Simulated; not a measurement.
LaSi$_{2}$Pt$_{2}$: molecular dynamics

The command:

```bash
dft run input.yaml --threads 2 --pin off --max-ram 2560MiB --backend cpu --events-out ev --progress --plain --runs-dir out
```

Input:

```yaml
crystal:
  lattice:
    - [4.261065, 0.0, 0.0]
    - [0.068117, -4.262749, 0.0]
    - [0.0, 0.0, 25.225475]
  atoms:
    - { symbol: Xx, position: [0.439802, 0.453726, 0.022284] }
    - { symbol: Si, position: [0.986021, 0.949862, 0.209037] }
    - { symbol: Si, position: [0.533226, 0.408034, 0.396957] }
    - { symbol: Si, position: [0.984662, 0.938066, 0.114412] }
    - { symbol: Si, position: [0.511149, 0.439751, 0.303214] }
    - { symbol: Si, position: [0.076937, 0.95135, 0.493917] }
    - { symbol: Pt, position: [0.440926, 0.931317, 0.067771] }
    - { symbol: Pt, position: [0.01113, 0.442235, 0.258594] }
    - { symbol: Pt, position: [0.539987, 0.932945, 0.446565] }
    - { symbol: Pt, position: [0.952861, 0.44552, 0.068751] }
    - { symbol: Pt, position: [0.48371, 0.940505, 0.255521] }
    - { symbol: Pt, position: [0.030142, 0.425824, 0.44252] }
    - { symbol: La, position: [0.461563, 0.446855, 0.164041] }
    - { symbol: La, position: [0.031378, 0.939515, 0.352185] }
    - { symbol: La, position: [0.586848, 0.451662, 0.542231] }
kpoints:
  mp_grid: { grid: [4, 4, 1] }
magnetization:
  spin_polarized: false
scf:
  occupations: { method: cold, width: 0.15 }
  max_iter: 100
hamiltonian:
  pseudopotentials: { kind: paw }
  xc: pbe
basis:
  ecutwfc: 420
md:
  timestep: 1.0
  n_steps: 8
  ensemble: nve
  temperature: 100.0
  initial_velocities: maxwell_boltzmann
  seed: 131127
```

Origin of the cell: a slab in vacuum, so it need not be a known compound.

Output (shortened):

```
Error: YAML parse error: error: line 7 column 17: `Xx` is not an element symbol (H … Og, case-exact)
 --> <input>:7:17
  |
5 |     - [0.0, 0.0, 25.225475]
6 |   atoms:
7 |     - { symbol: Xx, position: [0.439802, 0.453726, 0.022284] }
  |                 ^ `Xx` is not an element symbol (H … Og, case-exact)
8 |     - { symbol: Si, position: [0.986021, 0.949862, 0.209037] }
9 |     - { symbol: Si, position: [0.533226, 0.408034, 0.396957] }
  |
```

The program refused the input.

The input was spoiled on purpose: an unknown element.

The run behind this (15 atoms in its input) lasted 0.01 s of wall time on 2 threads of Arm Neoverse V2. The host was shared, and the program was a development build.
